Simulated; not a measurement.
Polymorphs of NaEuC₄

Theory: DFT PBE, scalar-relativistic, plane waves, PAW. Settings: cutoff 420 eV, Γ-centred meshes spaced at most about 0.3 Å⁻¹, and about 0.25 Å⁻¹ or finer for metals (2π included), Gaussian smearing. Spin is collinear.

Formation energies are uncorrected and refer to the elements' standard structures at the same level.

These are static total energies at zero pressure. The comparison covers the computed candidates alone. Weakly bound directions are ill-defined at this level, which has no dispersion term (P6/mmm, I4/mmm), and this can change margins and order among such cells. The reference form of C is held partly by dispersion forces, which this level lacks. The 4f shell of Eu is treated without a Hubbard U, which places its levels poorly. Another magnetic order may lie lower.

Invented guesses were relaxed alike, and ends that match in structure, energy and magnetic state were merged. ΔE counts from the first row. Coordination counts C atoms around Eu and Na (those within 1.25 times the shortest such distance or 1.15 times the sum of covalent radii; a plus sign parts nearer from farther groups; the shortest distance is added where it is long for a bond). The ends were matched against large subsets of the Crystallography Open Database and the Materials Project, so a missing match doesn't prove that a structure is unreported.

| # | reached from | type and space group | atoms | Å³/atom | coordination | ΔE (meV/atom) | gap on mesh (eV) | moments | in databases |
| --- | --- | --- | --- | --- | --- | --- | --- | --- | --- |
| 1 | CeDyC4 type (P4/mmm) | P4/mmm (No. 123) | 6 | 16.5 | Na 2+8, Eu 2+8 | 0 | 0.00 | parallel, 6.3 μB | no match |
| 2 | NbVB4 type (P6/mmm) | P6/mmm (No. 191) | 6 | 11.2 | Na 12 from 3.4 Å, Eu 12 | 172 | 0.00 | parallel, 6.5 μB | no match |
| 3 | random cell | I4/mmm (No. 139) | 6 | 28.1 | Na 4, Eu 8 | 441 | 0.00 | parallel, 6.7 μB | no match |
| 4 | random cell | F-43m (No. 216) | 6 | 16.0 | Na 4, Eu 12 | 468 | 0.00 | parallel, 6.6 μB | no match |
| 5 | MnBe4Al type (F-43m) | F-43m (No. 216) | 6 | 12.4 | Na 12 from 2.9 Å, Eu 12 | 519 | 0.00 | parallel, 6.4 μB | no match |

The lowest: Space group P4/mmm (No. 123), tetragonal, a = 3.958 Å, c = 6.313 Å. Na has 2 C at 2.52 Å and 8 C at 2.87 Å; Eu is surrounded by 2 C at 2.53 Å and 8 C at 2.87 Å; around C on its first site lie 1 C at 1.26 Å, 1 Eu at 2.53 Å and 4 Na at 2.87 Å; C on its second site is surrounded by 1 C at 1.26 Å, 1 Na at 2.52 Å and 4 Eu at 2.87 Å. Its energy over the elements is +0.53 eV/atom. It can't be a ground state, since the elements alone are lower. An observed structure of this formula, if there is one, may be missing.

```cif
data_structure
_symmetry_space_group_name_H-M 'P4/mmm'
_symmetry_Int_Tables_number 123
_cell_length_a 3.9576
_cell_length_b 3.9576
_cell_length_c 6.3128
_cell_angle_alpha 90.000
_cell_angle_beta 90.000
_cell_angle_gamma 90.000
_cell_volume 98.87
loop_
_atom_site_label
_atom_site_type_symbol
_atom_site_symmetry_multiplicity
_atom_site_Wyckoff_symbol
_atom_site_fract_x
_atom_site_fract_y
_atom_site_fract_z
_atom_site_occupancy
Na1 Na 1 d 0.50000 0.50000 0.50000 1
Eu1 Eu 1 a 0.00000 0.00000 0.00000 1
C1 C 2 g 0.00000 0.00000 0.59988 1
C2 C 2 h 0.50000 0.50000 0.10005 1
```

The second: Space group P6/mmm (No. 191), hexagonal, a = 2.695 Å, c = 10.714 Å. Na has 6 Na at 2.70 Å; Eu is surrounded by 6 Eu at 2.70 Å and 12 C at 2.77 Å; around C lie 3 C at 1.56 Å, 6 C at 2.70 Å and 3 Eu at 2.77 Å. Counting C atoms around Eu and Na, the first has Na 2+8, Eu 2+8 and the second has Na 12 from 3.4 Å, Eu 12. The first holds C–C pairs (shortest 1.26 Å); the second holds C–C nets (shortest 1.56 Å). Cells relaxed within their symmetry can be saddle points.

```cif
data_structure
_symmetry_space_group_name_H-M 'P6/mmm'
_symmetry_Int_Tables_number 191
_cell_length_a 2.6951
_cell_length_b 2.6951
_cell_length_c 10.7136
_cell_angle_alpha 90.000
_cell_angle_beta 90.000
_cell_angle_gamma 120.000
_cell_volume 67.39
loop_
_atom_site_label
_atom_site_type_symbol
_atom_site_symmetry_multiplicity
_atom_site_Wyckoff_symbol
_atom_site_fract_x
_atom_site_fract_y
_atom_site_fract_z
_atom_site_occupancy
Na1 Na 1 a 0.00000 0.00000 0.00000 1
Eu1 Eu 1 b 0.00000 0.00000 0.50000 1
C1 C 4 h 0.33333 0.66667 0.71412 1
```

Some types were kept out of the candidates beforehand, so the set may lack a known form.
